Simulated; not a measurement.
W started on a Cd site in chalcopyrite CdSiP2, 64 atoms, charge 0

All numbers come from an electronic-structure code (PAW, plane waves, no spin–orbit coupling) at the single k point (¼, ¼, ¼) without its symmetry partners. The atoms were relaxed with PBEsol in a fixed cell; other functionals are single points on those atoms unless said otherwise. The valence top and gap of the host come from its small cell on a dense mesh, with the band extrema sought between the mesh points, lined up by the mean potential, PBEsol gap 1.24 eV, HSE06 gap 2.00 eV.

Cell: a = 11.289 Å, b = 11.289 Å, c = 10.501 Å, α = 90.00°, β = 90.00°, γ = 90.00°.

Nearest atoms after relaxation, from the placed atom (for vacancies from the middle of the vacant sites): P at 2.33 Å, P at 2.33 Å, P at 2.34 Å, P at 2.36 Å.

Chemical potentials μ are those of reference phases of the elements at zero temperature by the same functional (the usual solids, diamond for C, grey Sn, and the molecules H2, N2, O2, F2, Cl2, Br2 and S8).

```tsv
functional	E(defect) − E(host) − Σ nμ + q·E_VBM (eV)	monopole (eV)	alignment (eV)	formation energy at E_F = VBM (eV)	moment (μB)	wall time, shared host
PBEsol	2.58	0.00	0.00	2.58	0 (no spin)	7.2 s on NVIDIA GB300 (relaxation)
HSE06	2.84	0.00	0.00	2.84	0 (no spin)	34 s on NVIDIA GB300
```

HSE06 one-electron levels near the gap (the ten most localised at most), from the host's valence top:

| level (eV) | spin | filling | atoms sharing it | element of the atom with most weight |
| --- | --- | --- | --- | --- |
| -0.29 | both | 2.00 | 44.8 | spread |
| 0.48 | both | 2.00 | 4.6 | W |
| 0.61 | both | 2.00 | 5.2 | W |
| 1.95 | both | 0.00 | 10.1 | W |
| 2.12 | both | 0.00 | 10.7 | W |
| 2.28 | both | 0.00 | 21.8 | spread |

All elements are taken at their own reference at once; growth conditions shift these energies, within the limits that competing phases set.

The runs had no spin; a d shell or close levels can favour a state with a moment.

One k point and a cell of this size can leave errors of several tenths of an eV in such numbers.
